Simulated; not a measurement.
input.yaml

```yaml
crystal:
  lattice:
    - [-1.4991761208, 1.4991761208, 1.4991761208]
    - [1.4991761208, -1.4991761208, 1.4991761208]
    - [1.4991761208, 1.4991761208, -1.4991761208]
  atoms:
    - { symbol: V, position: [0.0, 0.0, 0.0] }
hamiltonian:
  xc: pbe
  pseudopotentials:
    kind: paw
    paw:
      V: "pseudopotentials/V.paw"
basis:
  ecutwfc: 420
  fft_grid_basis: typed
kpoints:
  mp_grid: { grid: [8, 8, 8], shift: [0, 0, 0] }
magnetization:
  spin_polarized: false
scf:
  occupations: { method: fermi_dirac, width: 0.1 }
```

and its output:

```
Engine: dft, x86_64-unknown-linux-gnu
Pseudopotentials: kind: paw
Pseudopotential: V, paw, valence charge 13, recommended cutoff 420 eV (normal) 
Functional definition: PBE
  parameter kappa = 0.804
  parameter beta = 0.06672455060314922
  exchange = pbe_x(kappa = kappa, mu = beta*pi^2/3)
  correlation = pbe_c(beta = beta)
Crystal: 1 atoms, lattice volume = 13.478 Å³
Basis set: ecut = 420 eV, 249 PW (Γ)
Bands: 11, of which v1, the nominal top of the filled ones, is band 7 counted from 1 (6 counted from 0)
Symmetry: 48 space group operations
Space group: Im-3m (ITA 229), of the structure as read, at distance tolerance 2.4e-5 Å
k-points: 29 of 512
Non-local potential: V, projectors of the file, l = 0: 3, l = 1: 2, l = 2: 3, l = 3: 1
PAW form: soft (Blöchl's): semilocal exchange-correlation on the pseudo side does not see the compensation charge
PAW one-centre angular grid: V, 590 points (default); XC on 64 Gauss nodes
Initial density: superposition of atomic densities (neutral atoms: chi_scale 0, normalization atom), corrected by the library's trained network
Initial wavefunctions: pseudopotential atomic-orbital guess
Functional: x = pbe(κ = 0.804, μ = 0.2195149727645171), c = pbe(β = 0.06672455060314922)
SCF iter   1: F=—  HF=-2912.451676 eV  |F-HF|=—  |Δ(HF+E_count)|=         —  Δρ=4.73e-3  dr2=1.48e-3  ethr=1.77e-3  ⟨swp⟩=4.1  Hψ=1596  notcnv=0
SCF iter   2: F=—  HF=-2912.451466 eV  |F-HF|=—  |Δ(HF+E_count)|=   2.10e-4  Δρ=2.27e-3  dr2=2.36e-4  ethr=1.14e-5  ⟨swp⟩=2.0  Hψ=704  notcnv=0
SCF iter   3: F=—  HF=-2912.451468 eV  |F-HF|=—  |Δ(HF+E_count)|=   1.54e-6  Δρ=1.14e-3  dr2=6.86e-5  ethr=1.82e-6  ⟨swp⟩=2.9  Hψ=526  notcnv=0
SCF iter   4: F=—  HF=-2912.451475 eV  |F-HF|=—  |Δ(HF+E_count)|=   7.36e-6  Δρ=2.23e-5  dr2=1.10e-8  ethr=5.28e-7  ⟨swp⟩=2.1  Hψ=382  notcnv=0
iter 5 did not close the SCF: its close was put off for the readings that it lacked (scf_convergence_deferred on its scf_iter line)
SCF iter   5: F=-2912.451475 eV  HF=-2912.451475 eV  |F-HF|=7.14e-9  |Δ(HF+E_count)|=   3.16e-9  Δρ=1.14e-5  dr2=9.97e-9  ethr=8.46e-11  ⟨swp⟩=2.0  Hψ=504  notcnv=0
SCF iter   6: F=-2912.451475 eV  HF=-2912.451475 eV  |F-HF|=5.00e-12  |Δ(HF+E_count)|=   2.51e-9  Δρ=2.10e-7  dr2=4.30e-12  ethr=7.67e-11  ⟨swp⟩=1.0  Hψ=936  notcnv=0
SCF 1 converged in 6 iterations: F = -2912.451475 eV  dr2 = 4.30e-12
SCF converged after 6 iterations
Free energy (F): -2912.451475 eV
Harris-Foulkes:  -2912.451475 eV  (|F-HF|=5.00e-12)
Internal energy: -2912.399587 eV  (E = F + TS)
E sigma→0 (E₀):  -2912.425531 eV
Entropy (-TS):   -0.051888 eV (-51.888 meV/atom)
Fermi energy:    16.559541 eV
--- Per-component energies (eV) ---
  E_band       = -144.160632
  E_kinetic    = 336.536885
  E_local      = -894.772015  (includes V_loc(G=0)·N_el)
  E_nonlocal   = -45.430503
  E_hartree    = 411.455064
  E_xc         = -130.509523
  E_vxc        = -165.460689  (∫ρ·V_xc dr)
  E_paw        = -1112.831840  (= ΣΔE_a)
  E_vpaw       = -197.944773  (= ΣTr[D̂ρ^β])
  E_aug_tail   = 0.000255  (compensation charges beyond the density's cutoff)
  E_ewald      = -1476.847910
  E_smearing   = -0.051888  (= −TS)
  E_closure    = -0.000000  (closes the sum)
  Σ components = -2912.451475   (vs F -2912.451475, Δ=0.00e0)
```

Time and hardware: the run behind this took 0.15 s (wall time) on 4 threads (processor not recorded). The program was a development build.
